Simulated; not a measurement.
**rocksalt-structured HgSe**

Level of theory: DFT, PBEsol, scalar-relativistic, no spin polarisation; plane waves to 420 eV with PAW datasets, 10×10×10 k-mesh, Gaussian smearing of 0.05 eV. The datasets are the program's generated set soft_2.

```xyz
2
Lattice="0.0000 2.8315 2.8315 2.8315 0.0000 2.8315 2.8315 2.8315 0.0000" Properties=species:S:1:pos:R:3 pbc="T T T"
Hg    2.8315    2.8315    2.8315
Se    0.0000    0.0000    0.0000
```

This is a trial structure; measured cells of the compound in the Crystallography Open Database are in space group F-43m.

The cell is relaxed to zero pressure at this level.

The cell has space group Fm-3m (read at 0.01 Å). In it the stress is 0.06, 0.06, 0.06, 0.00, 0.00, 0.00 GPa and the largest force component 0.000 eV/Å. Each change below starts from this cell, without further relaxation. Stress is in GPa, positive in compression, in the order xx, yy, zz, yz, xz, xy; energies are counted from the cell above and are free energies with the smearing's entropy, which match forces and stress in a metal.

Task: What happens when atom 2 (Se) is moved by 0.02 Å along x?

Result: The energy changes by 0.5 meV per cell, and the force on it along the shift is -0.053 eV/Å (−F/u = 2.66 eV/Å²). Stress: 0.09, 0.06, 0.06, 0.00, 0.00, 0.00.
| atom | Fx (eV/Å) | Fy | Fz |
| --- | --- | --- | --- |
| Hg1 | 0.053 | 0.000 | 0.000 |
| Se2 | -0.053 | 0.000 | 0.000 |

Task: What stress follows from an engineering strain of -2 % in yz, atoms carried along?

Result: 0.05, 0.07, 0.07, 0.44, 0.00, 0.00 GPa; the energy changes by 1.3 meV per cell.
The change of the stress over the strain gives a clamped-atom stiffness of about 22 GPa for this component.
In a harmonic crystal the energy would rise by V(½Cε² − σ₀ε), with σ₀ the stress of the unstrained cell, = 1.3 meV, which matches.

No spin–orbit coupling, a notable omission for heavy elements.

Time and hardware: 3 timed runs behind this (PBEsol single point; inputs of 2 atoms) needed 3.6 to 5 s of wall time each, on 4 threads (processor not recorded). The program was a development build.
